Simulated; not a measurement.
Input deck for the program, then the block of the output on the nuclei.

The cell is a measured structure from the Crystallography Open Database (COD), its atoms then relaxed with PBE in this cell.

```yaml
crystal:
  lattice:
    - [0.0, 5.12212, 5.12212]
    - [5.12212, 0.0, 5.12212]
    - [5.12212, 5.12212, 0.0]
  atoms:
    - { symbol: Ag, position: [0.125, 0.125, 0.125] }
    - { symbol: Ag, position: [0.625, 0.125, 0.125] }
    - { symbol: Ag, position: [0.125, 0.125, 0.625] }
    - { symbol: Ag, position: [0.125, 0.625, 0.125] }
    - { symbol: Sb, position: [0.625, 0.625, 0.625] }
    - { symbol: Sb, position: [0.125, 0.625, 0.625] }
    - { symbol: Sb, position: [0.625, 0.625, 0.125] }
    - { symbol: Sb, position: [0.625, 0.125, 0.625] }
    - { symbol: O, position: [0.5476745858, 0.9523254142, 0.9523254142] }
    - { symbol: O, position: [0.7023254142, 0.2976745858, 0.7023254142] }
    - { symbol: O, position: [0.9523254142, 0.5476745858, 0.5476745858] }
    - { symbol: O, position: [0.2976745858, 0.7023254142, 0.2976745858] }
    - { symbol: O, position: [0.9523254142, 0.5476745858, 0.9523254142] }
    - { symbol: O, position: [0.7023254142, 0.7023254142, 0.2976745858] }
    - { symbol: O, position: [0.5476745858, 0.9523254142, 0.5476745858] }
    - { symbol: O, position: [0.2976745858, 0.2976745858, 0.7023254142] }
    - { symbol: O, position: [0.7023254142, 0.2976745858, 0.2976745858] }
    - { symbol: O, position: [0.9523254142, 0.9523254142, 0.5476745858] }
    - { symbol: O, position: [0.2976745858, 0.7023254142, 0.7023254142] }
    - { symbol: O, position: [0.5476745858, 0.5476745858, 0.9523254142] }
kpoints:
  mp_grid: { grid: [4, 4, 4] }
scf:
  occupations: { method: fermi_dirac, width: 0.02 }
hamiltonian:
  xc: r2scan
  pseudopotentials: { kind: paw }
output:
  forces: true
  stress: true
  populations: true
  efg:
    quadrupole_moments_barn: { Sb: -0.543, O: -0.02558 }
    contact_densities: true
  write_density: true
  write_potential: true
  elf: true
  volumetric_format: npy
```

```sh
dft run input.yaml --threads 1 --pin off --max-ram 3072MiB --backend cpu --events-out ev --progress --plain --runs-dir out
```

Of the output, the block on the nuclei alone is shown; the set-up, the SCF iterations, energies, forces and stress are cut. One atom of each set with nearly equal values is shown.

```
--- PAW observables at the nuclei: V_zz in 10²¹ V/m², potentials from the cell's mean, atoms counted from 1 ---
  atom   1  Ag V_zz =   +17.966831   η = 0.0000   by run symmetry: allowed
            electrostatic potential = -7478.463306 V   contact ρ = 947701.966292 e/Å³
  atom   5  Sb V_zz =    +0.249175   η = 0.0000   by run symmetry: allowed   C_q = -3.2716 MHz
            electrostatic potential = -8409.061106 V   contact ρ = 1349077.799023 e/Å³
  atom   9  O  V_zz =    +9.283819   η = 0.9630   by run symmetry: allowed   C_q = -5.7422 MHz
            electrostatic potential = -626.223379 V   contact ρ = 2152.959017 e/Å³
```

Hardware: 1 thread of Arm Neoverse V1 (aarch64; 8 cores open to the job, memory cap 3.0 GiB, no GPU), a shared host with a load of 0.5 a core. Wall time 68 s, CPU time 68 s, peak memory 1.4 GiB.

The largest force is 0.4 eV/Å, so the atoms aren't at the calculated equilibrium and relaxing them would move these values. Without spin–orbit coupling (the program notes it for Ag and Sb) the gradients can shift by some per cent, and by up to a factor of two, as the program warns. With these PAW files V_zz is typically within 2 to 3 % of all-electron values, but misses above 10 % occur on Sb. With a gap of 0.9 eV on this mesh, small gradients can still move by 0.1 × 10²¹ V/m² or more as the k-mesh gets denser.
